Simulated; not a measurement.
Theory: DFT PBE, scalar-relativistic, plane waves, PAW. All cells share a 420 eV cutoff and Γ-centred k meshes spaced about 0.3 Å⁻¹ or finer (0.25 for metals, 2π included). Collinear spin in cells that started with moments and kept them past the coarse steps, no spin elsewhere.

All energies are static (0 K, no zero-point motion). All come from trial cells, and lower structures may exist.

Task: Which of these relaxed structures of ScTi3N3 is the lowest in energy?
A.

```
CELL_PARAMETERS angstrom
3.01289 0.00000 0.00000
0.00000 3.01289 0.00000
0.00000 0.00000 8.78809
ATOMIC_POSITIONS crystal
Sc 0.00000 0.00000 0.50000
Ti 0.00000 0.00000 0.00000
Ti 0.50000 0.50000 0.22865
Ti 0.50000 0.50000 0.77135
N 0.50000 0.50000 0.00000
N 0.00000 0.00000 0.24983
N 0.00000 0.00000 0.75017
```

B.

```
CELL_PARAMETERS angstrom
3.05342 0.00000 0.00000
0.00000 3.05342 0.00000
0.00000 0.00000 8.55536
ATOMIC_POSITIONS crystal
Sc 0.00000 0.00000 0.00000
Ti 0.50000 0.50000 0.75644
Ti 0.00000 0.00000 0.50000
Ti 0.50000 0.50000 0.24356
N 0.00000 0.00000 0.73807
N 0.50000 0.50000 0.00000
N 0.00000 0.00000 0.26193
```

C.

```
CELL_PARAMETERS angstrom
4.35191 0.00000 0.00000
0.00000 4.35191 0.00000
0.00000 0.00000 4.18977
ATOMIC_POSITIONS crystal
Sc 0.00000 0.00000 0.00000
Ti 0.50000 0.50000 0.00000
Ti 0.00000 0.50000 0.50000
Ti 0.50000 0.00000 0.50000
N 0.00000 0.50000 0.00000
N 0.50000 0.00000 0.00000
N 0.50000 0.50000 0.50000
```

Result: B. It has space group P4/mmm (No. 123); the next, A, with space group P4/mmm (No. 123), lies 22 meV/atom higher. Counting N atoms around Sc and Ti (those within 1.25 times the shortest such distance or 1.15 times the sum of covalent radii, 1.27 where that leaves under three; a slash parts the counts of unlike sites), the lowest has Sc 6, Ti 2/5 and the next has Sc 2, Ti 5/6.

Cells relaxed within their symmetry can be saddle points. Some candidate types were left out of the draw beforehand, so a known form may be missing.

Time and hardware: 6 of the runs behind this (PBE cell relaxation; inputs of 7 atoms) took 34 s to 2.3 min of wall time each (median 79 s), on one thread of Arm Neoverse V1. Launch command: `dft run input.yaml --threads 1 --pin off --max-ram 2560MiB --backend cpu --events-out ev --progress --plain --runs-dir out`. The hosts were shared with other jobs. The program was a development build.
